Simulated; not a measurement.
# Screening candidate structures of BiSbS4

Method: DFT PBE, scalar-relativistic, plane waves, PAW. The screen uses 420 eV, coarse Γ-centred meshes (up to 0.6 Å⁻¹ on the start cell), Gaussian smearing of 0.15 eV, tolerances of 0.08 eV/Å and 0.8 GPa and 16 steps at most, with the symmetry of each start kept. No spin polarisation. Energies are free energies per atom, good to about 0.1 eV/atom between metallic cells, end volumes are rough, and groups of ends are read at 0.1 Å.

The candidates are structure types from databases with the species swapped, cells proposed by chemical analogy and random cells on Wyckoff sites, with guessed sizes.

```csv
#,made from,sites,V start (Å³/atom)
1,ZrTaTe4 cell (P-3m1),"Sb 1a; Bi 1b; S 2d, 2d",27.8
2,random sites (Cmmm),Sb 2b; Bi 2a; S 8m,27.8
3,NdInNi4 cell (F-43m),Sb 4a; Bi 4c; S 16e,24.4
4,proposed by analogy (I4_1/a),Sb 4a; Bi 4b; S 16f,24.7
5,AlSbO4 cell (Cmmm),"Sb 2c; Bi 2a; S 4g, 4j",21.0
6,proposed by analogy (C2/c),"Sb 4d; Bi 4e; S 8f, 8f",24.6
7,random sites (I4/mmm),"Sb 2b; Bi 2a; S 4e, 4d",31.0
8,proposed by analogy (I-4),Sb 2a; Bi 2d; S 8g,27.4
9,random sites (F-43m),Sb 4d; Bi 4b; S 16e,24.8
10,proposed by analogy (P2/m),"Sb 1f; Bi 1a; S 2m, 2n",24.8
11,TmAlCu4 cell (P-6m2),"Sb 1a; Bi 1e; S 1c, 3k",26.1
12,proposed by analogy (P2/c),"Sb 2e; Bi 2f; S 4g, 4g",24.8
13,AsPRh4 cell (R-3m),"Sb 3b; Bi 3a; S 6c, 6c",23.3
14,PrNdAl4 cell (F-43m),Sb 4c; Bi 4a; S 16e,27.9
15,random sites (Cmmm),Sb 2b; Bi 2d; S 8n,30.1
16,SrCaSi4 cell (P-3m1),"Sb 1b; Bi 1a; S 2d, 2d",30.3
17,random sites (P6/mmm),Sb 1b; Bi 1a; S 4h,27.6
```

**Question.** What does the screen give?

**Answer.** The lowest end has space group P2/m (No. 10) and 26.8 Å³/atom; only candidate 10 reaches it. The lowest start before relaxing, candidate 10, is that one. 6 other ends lie within 0.1 eV/atom of it, so the top isn't resolved yet.

```csv
#,E start (eV/atom),E end (eV/atom),end group,V end (Å³/atom),finished,same end as
10,0.09,0.00,P2/m,26.8,yes,-
16,0.91,0.03,P-3m1,23.1,yes,-
1,0.15,0.06,P-3m1,29.2,yes,-
4,0.12,0.06,I4_1/a,25.0,yes,-
8,0.16,0.07,I-4,33.4,yes,-
12,0.19,0.07,P2/c,24.9,yes,-
6,0.82,0.07,C2/c,24.9,yes,-
5,0.48,0.14,Cmmm,26.7,yes,-
13,0.29,0.24,R-3m,24.4,yes,-
2,0.90,0.25,Cmmm,22.0,stopped early,-
15,1.20,0.28,Cmmm,23.5,yes,-
7,2.53,0.48,I4/mmm,22.7,stopped early,-
11,0.90,0.61,P-6m2,21.1,yes,-
17,1.06,0.62,P6/mmm,20.3,yes,-
9,2.98,0.80,F-43m,19.7,yes,-
14,1.20,0.80,F-43m,19.7,yes,9
3,0.97,0.80,F-43m,19.8,yes,9
```

Energies count from the lowest end; groups are read at 0.1 Å. Cells stopped early, at the step cap or the time limit, are upper bounds. Ends are matched loosely, so a merged end can be a slightly distorted copy, and ends listed apart can be strained forms of one structure.

No dispersion correction is applied, so the spacing and binding between layers, chains or molecules are poorly described (P2/m, P-3m1 at 23.1 Å³/atom, P-3m1 at 29.2 Å³/atom), and this can change margins and order among such cells. Spin–orbit coupling, which can matter for Bi and Sb, is left out. The runs shown took about 12 CPU minutes on AMD EPYC (Zen 3), a shared host. Some structure types and database cells were kept out of the candidates from the start, so a known form may be missing.
